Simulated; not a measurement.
input.yaml

```yaml
crystal:
  lattice:
    - [-4.2529878142, 4.2649553508, 1.8344953425]
    - [4.2649553508, -4.2529878142, 1.8344953425]
    - [2.3111167495, 2.3111167495, -1.8125767773]
  atoms:
    - { symbol: La, position: [0.9980549244, 0.0019450756, 1.0] }
    - { symbol: La, position: [0.7519450756, 0.2480549244, 0.5] }
hamiltonian:
  xc: pbesol
  pseudopotentials:
    kind: paw
    paw:
      La: "pseudopotentials/La.paw"
basis:
  ecutwfc: 420
  fft_grid_basis: typed
kpoints:
  mp_grid: { grid: [12, 12, 11], shift: [0, 0, 0] }
magnetization:
  spin_polarized: false
scf:
  occupations: { method: fermi_dirac, width: 0.1 }
  lower_state_search: "off"
output:
  stress: true
```

Output

```
Warning: the record states the generating functional pbe (its physics header spells it `PBE`), which answers neither for hamiltonian.xc's functional nor for the pbesol family's — results may be inconsistent (PPs are generated against a specific XC)
Engine: dft, aarch64-unknown-linux-gnu
Pseudopotentials: kind: paw
Pseudopotential: La, paw, valence charge 11, recommended cutoff 420 eV (normal) 
Functional definition: PBEsol
  exchange = pbesol_x
  correlation = pbesol_c
Crystal: 2 atoms, lattice volume = 72.412 Å³
Basis set: ecut = 420 eV, 1429 PW (Γ)
Bands: 15, of which v1, the nominal top of the filled ones, is band 11 counted from 1 (10 counted from 0)
Symmetry: 4 space group operations
Space group: C2/c (ITA 15), of the structure as read, at distance tolerance 4.2e-5 Å
k-points: 433 of 1584
Non-local potential: La, projectors of the file, l = 0: 3, l = 1: 2, l = 2: 2, l = 3: 3
PAW form: soft (Blöchl's): semilocal exchange-correlation on the pseudo side does not see the compensation charge
PAW frozen core: La, regenerated for the run's functional, and the local potential with it (the file was generated under x = pbe(κ = 0.804, μ = 0.2195149727645171), c = pbe(β = 0.06672455060314922))
PAW one-centre angular grid: La, 590 points (default); XC on 64 Gauss nodes
Initial density: superposition of atomic densities (neutral atoms: chi_scale 0, normalization atom), corrected by the library's trained network
Initial wavefunctions: pseudopotential atomic-orbital guess
Functional: x = pbesol(κ = 0.804, μ = 0.12345679012345678), c = pbesol(β = 0.046)
SCF iter   1: F=—  HF=-12322.472764 eV  |F-HF|=—  |Δ(HF+E_count)|=         —  Δρ=2.97e-3  dr2=4.28e-3  ethr=1.77e-3  ⟨swp⟩=5.5  Hψ=33669  notcnv=0
SCF iter   2: F=—  HF=-12322.471651 eV  |F-HF|=—  |Δ(HF+E_count)|=   1.11e-3  Δρ=1.77e-3  dr2=1.68e-3  ethr=1.94e-5  ⟨swp⟩=2.0  Hψ=13631  notcnv=0
SCF iter   3: F=—  HF=-12322.471921 eV  |F-HF|=—  |Δ(HF+E_count)|=   2.69e-4  Δρ=2.89e-4  dr2=6.91e-5  ethr=7.63e-6  ⟨swp⟩=2.8  Hψ=12446  notcnv=0
SCF iter   4: F=—  HF=-12322.471909 eV  |F-HF|=—  |Δ(HF+E_count)|=   1.17e-5  Δρ=8.16e-5  dr2=6.70e-6  ethr=3.14e-7  ⟨swp⟩=2.6  Hψ=11066  notcnv=0
SCF iter   5: F=—  HF=-12322.471908 eV  |F-HF|=—  |Δ(HF+E_count)|=   1.01e-6  Δρ=2.07e-5  dr2=3.32e-7  ethr=3.04e-8  ⟨swp⟩=1.4  Hψ=8205  notcnv=0
SCF iter   6: F=-12322.471908 eV  HF=-12322.471908 eV  |F-HF|=7.46e-11  |Δ(HF+E_count)|=   1.48e-8  Δρ=2.69e-6  dr2=4.91e-9  ethr=4.55e-10  ⟨swp⟩=4.6  Hψ=24119  notcnv=0
SCF 1 converged in 6 iterations: F = -12322.471908 eV  dr2 = 4.91e-9
SCF converged after 6 iterations
Free energy (F): -12322.471908 eV
Harris-Foulkes:  -12322.471908 eV  (|F-HF|=7.46e-11)
Internal energy: -12322.350166 eV  (E = F + TS)
E sigma→0 (E₀):  -12322.411037 eV
Entropy (-TS):   -0.121742 eV (-60.871 meV/atom)
Fermi energy:    11.167105 eV
--- Per-component energies (eV) ---
  E_band       = -85.843017
  E_kinetic    = 386.517306
  E_local      = -658.103375  (includes V_loc(G=0)·N_el)
  E_nonlocal   = 192.532841
  E_hartree    = 208.072016
  E_xc         = -276.613294
  E_vxc        = -294.415454  (∫ρ·V_xc dr)
  E_paw        = -10656.353675  (= ΣΔE_a)
  E_vpaw       = -128.517024  (= ΣTr[D̂ρ^β])
  E_aug_tail   = -0.000000  (compensation charges beyond the density's cutoff)
  E_ewald      = -1518.741003
  E_core_change = 0.339019  (= ΣΔE_core)
  E_smearing   = -0.121742  (= −TS)
  E_closure    = 0.000000  (closes the sum)
  Σ components = -12322.471908   (vs F -12322.471908, Δ=0.00e0)
--- Stress (GPa, compression-positive) ---
       -1.682319       0.063870      -0.097163
        0.063870      -1.682319      -0.097163
       -0.097163      -0.097163      -2.085938
  P = ⅓ Tr σ = -1.8169 GPa (-18.169 kbar)
```

Command:

```sh
dft run input.yaml --threads 2 --pin off --max-ram 5120MiB --backend cpu --events-out ev --progress --plain --runs-dir out
```

On 2 threads of Arm Neoverse V2 (shared host) this took about 12 s of wall time and 23 s of CPU time.
